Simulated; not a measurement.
# Structures of GaSi: which is lowest?

Plane-wave DFT with scalar-relativistic PAW potentials, cutoff 500 eV, Γ-centred meshes chosen by cell and gap, Gaussian smearing with energies taken to zero width. Every cell was relaxed (cell and atoms) in a run of its own, within the symmetry of its start. Functional: r2SCAN.

Relaxed structures (starts from databases or built by putting these elements on another compound's sites):
A. Fd-3m, 4 atoms in the computed cell, a = 6.393 Å; sites (symmetry × multiplicity) Ga -43m × 8, Si -43m × 8; start: built
B. Fm-3m, 2 atoms in the computed cell, a = 5.195 Å; sites (symmetry × multiplicity) Ga m-3m × 4, Si m-3m × 4; start: built

Q: Rank them by energy. Could pressure change the order?

A:
```tsv
structure	group	E − E(lowest) (meV/atom)	V (Å³/atom)	gap on mesh (eV)
B	Fm-3m	0.0	17.52	0.00
A	Fd-3m	131	16.33	0.00
```

B is lowest, 131 meV/atom under A. A is denser by 1.19 Å³/atom, so pressure favours it: ΔE/ΔV, with ΔE in eV and 1 eV/Å³ = 160.2 GPa, gives about 18 GPa for equal enthalpy if both cells were rigid; at such pressures compression changes ΔV much, so this is a scale only. Other structures may lie lower than all of these, and vibrations aren't counted.

Time and hardware: of two timed runs behind this (r2SCAN cell relaxation; inputs of 2 to 4 atoms), the shorter took 3.1 min of wall time and the longer 7.5 min, on one thread of Intel Xeon at 2.5 GHz (Skylake/Cascade Lake). The hosts were shared, and the program was a development build.
